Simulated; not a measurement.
Relaxed sheet of YbF2:

```
CELL_PARAMETERS angstrom
3.69165 0.00000 0.00000
-1.84583 3.19706 0.00000
0.00000 0.00000 32.00000
ATOMIC_POSITIONS crystal
Yb 0.00000 0.00000 0.50000
F 0.33333 0.66667 0.53055
F 0.66667 0.33333 0.46945
```

These are results of an electronic-structure code, DFT PBE+D3(BJ), scalar-relativistic, plane waves, PAW, not measurements. Settings: cutoff 420 eV, Γ-centred mesh 15×15×1 on the computed 3-atom cell, Gaussian smearing of 0.10 eV; no spin polarisation. No periodic images along c.

Atoms relax at each strain; gaps are the least on the k mesh and, where one was run, the band path; stress is positive in compression; a small gap beside an unstrained semimetal counts as not resolved, since a crossing can lie between the k points. Unstrained, the gap is none (metal or semimetal) and the thickness 1.955 Å.

(1) How does it respond to biaxial strain?

Spin-orbit coupling is left out, which matters for the bands of heavy elements. Without a Hubbard U the f levels lie too near the Fermi level, so gaps, band edges and the localisation of f electrons are unreliable. The sheet is a generated trial structure of the 1T type, which may not exist.

Answers

(1) 
| strain (%) | ΔE (meV/cell) | σxx (N/m) | σyy (N/m) | gap | thickness (Å) |
| --- | --- | --- | --- | --- | --- |
| -4 | 61.4 | 2.27 | 2.27 | none (metal or semimetal) | 2.141 |
| -2 | 14.6 | 1.10 | 1.10 | none (metal or semimetal) | 2.048 |
| +2 | 16.3 | -1.00 | -1.00 | none (metal or semimetal) | 1.864 |
| +4 | 62.3 | -1.95 | -1.95 | none (metal or semimetal) | 1.779 |
| +7 | 183.3 | -3.18 | -3.18 | none (metal or semimetal) | 1.653 |

The stresses at ±2 % give slopes of 53 (xx) and 53 N/m (yy), which are C11 + C12 and C22 + C12 of the sheet. The energy agrees: (ΔE₊ + ΔE₋)/(ε²·A) with A = 11.80 Å² is 105 N/m, against their sum of 105 N/m.

Wall time of the runs with 3 atoms in the input, where recorded: PBE+D3(BJ) cell relaxation, 24 s; PBE+D3(BJ) relaxation (5 runs), 36 to 61 s each. They ran on 2 threads of Intel Xeon Platinum 8488C (Sapphire Rapids). Launch command: `dft run input.yaml --threads 2 --pin off --max-ram 5632MiB --backend cpu --events-out ev --progress --plain --runs-dir out`. The times give a sense of scale, and aren't a controlled comparison. The hosts were shared, so the times are rough. The program was a development build.
